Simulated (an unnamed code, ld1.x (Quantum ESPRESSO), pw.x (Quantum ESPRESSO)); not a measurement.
# tungsten: does the PAW potential hold in the solid?

| Property | Result |
| --- | --- |
| Element | W (Z = 74) |
| Generator | ld1.x (Quantum ESPRESSO) 7.5 |
| Type | PAW |
| Functional | PBE |
| Relativity | scalar-relativistic |
| Frozen core | [Kr] 4d10 4f14 |
| Valence charge | 14 |
| Reference configuration | 5s2 5p6 5d4 6s1 6p1 |
| Partial waves | 5s (bound): rcut 1.45, rcutus 1.55 bohr; 6s (bound): rcut 1.45, rcutus 1.55 bohr; 5p (bound): rcut 1.65, rcutus 1.90 bohr; 6p (bound): rcut 1.65, rcutus 1.90 bohr; 5d (bound): rcut 1.50, rcutus 1.65 bohr; 5d channel at -0.05 Ry: rcut 1.50, rcutus 1.65 bohr |
| Local potential | all-electron potential smoothed inside 1.80 bohr (lloc = -1) |
| Core correction | Bessel-smoothed model core, default radius (core density twice the valence density) |
| Augmentation charge | PSQ, inside the norm-conserving radii |

Atomic tests: largest excitation error: -173 meV (all-electron minus pseudo) for 5s1 5p6 5d4 6s2 6p0, out of 7 test configurations; lowest eigenvalue of the overlap operator: -24.38 (s channel); it is negative, so in a basis up to 400 Ry S is not positive definite; density cutoff estimated by the generator: 188 Ry.

Crystal test: fcc W in pw.x 7.5, no spin, 14³ k-points, Fermi–Dirac smearing 0.01 Ry, cutoffs 40/320 Ry. The lattice is a test structure that the element need not adopt, and mesh and smearing are coarse.

pw.x input:

```
&control
  calculation='scf', prefix='x', pseudo_dir='./', outdir='./tmp', tstress=.true., disk_io='none'
/
&system
  ibrav=0, nat=1, ntyp=1, ecutwfc=40, ecutrho=320, nbnd=15,
  occupations='smearing', smearing='fd', degauss=0.01
/
&electrons
  conv_thr=1e-09, mixing_beta=0.4, electron_maxstep=70
/
ATOMIC_SPECIES
W 1.0 W.UPF
CELL_PARAMETERS angstrom
  0.00000000 2.01972156 2.01972156
  2.01972156 0.00000000 2.01972156
  2.01972156 2.01972156 0.00000000
ATOMIC_POSITIONS crystal
W 0.0000 0.0000 0.0000
K_POINTS automatic
14 14 14 0 0 0
```

```bash
pw.x < W.scf.in > W.scf.out
```

How does the run end?

Failed (cdiaghg: S matrix not positive definite). The atomic test gives a lowest overlap eigenvalue of -24.38 in the s channel. The ghost test of this file was not conclusive. Its overlap operator is not positive definite. The log shows:

```
Message from routine setup:
     using ibrav=0 with symmetry is DISCOURAGED, use correct ibrav instead
     lattice parameter (alat)  =       5.3977  a.u.
     unit-cell volume          =     111.1991 (a.u.)^3
     number of electrons       =        14.00
     number of Kohn-Sham states=           15
     kinetic-energy cutoff     =      40.0000  Ry
     charge density cutoff     =     320.0000  Ry
     scf convergence threshold =      1.0E-09
     Exchange-correlation= SLA  PW   PBX  PBC
     number of k points=   104  Fermi-Dirac smearing, width (Ry)=  0.0100
     Error in routine cdiaghg (29):
     S matrix not positive definite
```
